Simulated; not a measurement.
input.yaml

```yaml
crystal:
  lattice:
    - [4.863828241, 0.0, 0.0]
    - [-2.4319141205, 4.2121988164, 0.0]
    - [0.0, 0.0, 2.7308082342]
  atoms:
    - { symbol: Ta, position: [1.0, 1.0, 0.0] }
    - { symbol: Ta, position: [0.3333333333, 0.6666666667, 0.5] }
    - { symbol: Ta, position: [0.6666666667, 0.3333333333, 0.5] }
hamiltonian:
  xc: pbe
  pseudopotentials:
    kind: paw
    paw:
      Ta: "pseudopotentials/Ta.paw"
basis:
  ecutwfc: 420
  fft_grid_basis: typed
kpoints:
  mp_grid: { grid: [10, 10, 15], shift: [0, 0, 0] }
magnetization:
  spin_polarized: false
scf:
  occupations: { method: fermi_dirac, width: 0.1 }
output:
  write_density: true
  write_potential: true
  elf: true
  volumetric_format: npy
```

Terminal output

```
Engine: dft, x86_64-unknown-linux-gnu
Pseudopotentials: kind: paw
Pseudopotential: Ta, paw, valence charge 13, recommended cutoff 420 eV (normal) 
Functional definition: PBE
  parameter kappa = 0.804
  parameter beta = 0.06672455060314922
  exchange = pbe_x(kappa = kappa, mu = beta*pi^2/3)
  correlation = pbe_c(beta = beta)
Crystal: 3 atoms, lattice volume = 55.947 Å³
Basis set: ecut = 420 eV, 1107 PW (Γ)
Bands: 24, of which v1, the nominal top of the filled ones, is band 20 counted from 1 (19 counted from 0)
Symmetry: 24 space group operations
Space group: P6/mmm (ITA 191), of the structure as read, at distance tolerance 3.8e-5 Å
k-points: 112 of 1500
Non-local potential: Ta, projectors of the file, l = 0: 3, l = 1: 2, l = 2: 2, l = 3: 1
PAW form: soft (Blöchl's): semilocal exchange-correlation on the pseudo side does not see the compensation charge
PAW one-centre angular grid: Ta, 590 points (default); XC on 64 Gauss nodes
Initial density: superposition of atomic densities (neutral atoms: chi_scale 0, normalization atom), corrected by the library's trained network
Initial wavefunctions: pseudopotential atomic-orbital guess
Functional: x = pbe(κ = 0.804, μ = 0.2195149727645171), c = pbe(β = 0.06672455060314922)
SCF iter   1: F=—  HF=-29796.142689 eV  |F-HF|=—  |Δ(HF+E_count)|=         —  Δρ=1.02e-2  dr2=1.09e-1  ethr=1.77e-3  ⟨swp⟩=4.8  Hψ=11159  notcnv=0
SCF iter   2: F=—  HF=-29796.135996 eV  |F-HF|=—  |Δ(HF+E_count)|=   6.69e-3  Δρ=6.76e-3  dr2=5.97e-2  ethr=2.78e-4  ⟨swp⟩=1.0  Hψ=3584  notcnv=0
SCF iter   3: F=—  HF=-29796.128272 eV  |F-HF|=—  |Δ(HF+E_count)|=   7.72e-3  Δρ=1.12e-3  dr2=7.76e-4  ethr=1.53e-4  ⟨swp⟩=2.0  Hψ=3320  notcnv=0
SCF iter   4: F=—  HF=-29796.128202 eV  |F-HF|=—  |Δ(HF+E_count)|=   7.00e-5  Δρ=2.03e-4  dr2=1.65e-5  ethr=1.99e-6  ⟨swp⟩=2.0  Hψ=3542  notcnv=0
SCF iter   5: F=—  HF=-29796.128203 eV  |F-HF|=—  |Δ(HF+E_count)|=   1.90e-6  Δρ=3.46e-5  dr2=5.98e-7  ethr=4.23e-8  ⟨swp⟩=2.3  Hψ=3888  notcnv=0
SCF iter   6: F=-29796.128203 eV  HF=-29796.128203 eV  |F-HF|=1.60e-9  |Δ(HF+E_count)|=   9.57e-8  Δρ=7.43e-6  dr2=1.52e-8  ethr=2.56e-10  ⟨swp⟩=4.5  Hψ=7954  notcnv=0
SCF 1 converged in 6 iterations: F = -29796.128203 eV  dr2 = 1.52e-8
SCF converged after 6 iterations
Free energy (F): -29796.128203 eV
Harris-Foulkes:  -29796.128203 eV  (|F-HF|=1.60e-9)
Internal energy: -29796.026940 eV  (E = F + TS)
E sigma→0 (E₀):  -29796.077572 eV
Entropy (-TS):   -0.101264 eV (-33.755 meV/atom)
Fermi energy:    18.225184 eV
--- Per-component energies (eV) ---
  E_band       = -339.529324
  E_kinetic    = 1095.961973
  E_local      = -1719.199920  (includes V_loc(G=0)·N_el)
  E_nonlocal   = 44.314597
  E_hartree    = 594.448625
  E_xc         = -654.512355
  E_vxc        = -610.989976  (∫ρ·V_xc dr)
  E_paw        = -25189.653776  (= ΣΔE_a)
  E_vpaw       = -338.513186  (= ΣTr[D̂ρ^β])
  E_aug_tail   = 0.000457  (compensation charges beyond the density's cutoff)
  E_ewald      = -3967.386541
  E_smearing   = -0.101264  (= −TS)
  E_closure    = 0.000000  (closes the sum)
  Σ components = -29796.128203   (vs F -29796.128203, Δ=0.00e0)
--- Band table (eV; the first three rows and the last of 112) ---
  k-point 0: bands = ["-49.2632", "-49.1833", "-49.1477", "-16.1039", "-16.1039", "-15.9041", "-15.9041", "-15.3136", "-15.3136", "-15.2187", "-15.0486", "-15.0235", "10.1735", "14.6170", "16.1197", "16.7770", "16.7770", "16.7842", "16.7842", "17.5403", "19.2162", "19.2162", "21.4693", "21.4693"]
  k-point 1: bands = ["-49.2588", "-49.1801", "-49.1439", "-16.0972", "-16.0972", "-15.8937", "-15.8937", "-15.3131", "-15.3131", "-15.2732", "-15.1017", "-15.0809", "10.3168", "14.8234", "16.3823", "16.6939", "16.6939", "16.7348", "16.7348", "17.7310", "19.2106", "19.2106", "21.3446", "21.3446"]
  k-point 2: bands = ["-49.2461", "-49.1713", "-49.1334", "-16.0783", "-16.0783", "-15.8635", "-15.8635", "-15.4252", "-15.3121", "-15.3121", "-15.2499", "-15.2405", "10.7276", "15.4000", "16.4420", "16.4420", "16.5860", "16.5860", "17.1543", "18.3043", "19.2060", "19.2060", "20.8473", "20.8473"]
  k-point 111: bands = ["-49.1161", "-49.1146", "-49.1028", "-16.3672", "-16.3303", "-16.2927", "-15.8902", "-15.7041", "-15.6118", "-15.5814", "-15.5624", "-15.2680", "13.8658", "15.0862", "15.6383", "16.0275", "16.2708", "16.8485", "17.8474", "18.5036", "18.9851", "19.2873", "20.1200", "21.3979"]
```

Launched by

```sh
dft run input.yaml --threads 1 --pin off --max-ram 3584MiB --backend cpu --events-out ev --progress --plain --runs-dir out
```

On 1 thread of Intel(R) Xeon(R) Platinum 8259CL CPU @ 2.50GHz (Skylake/Cascade Lake) (shared host) this took about 15 s of wall time and 13 s of CPU time.
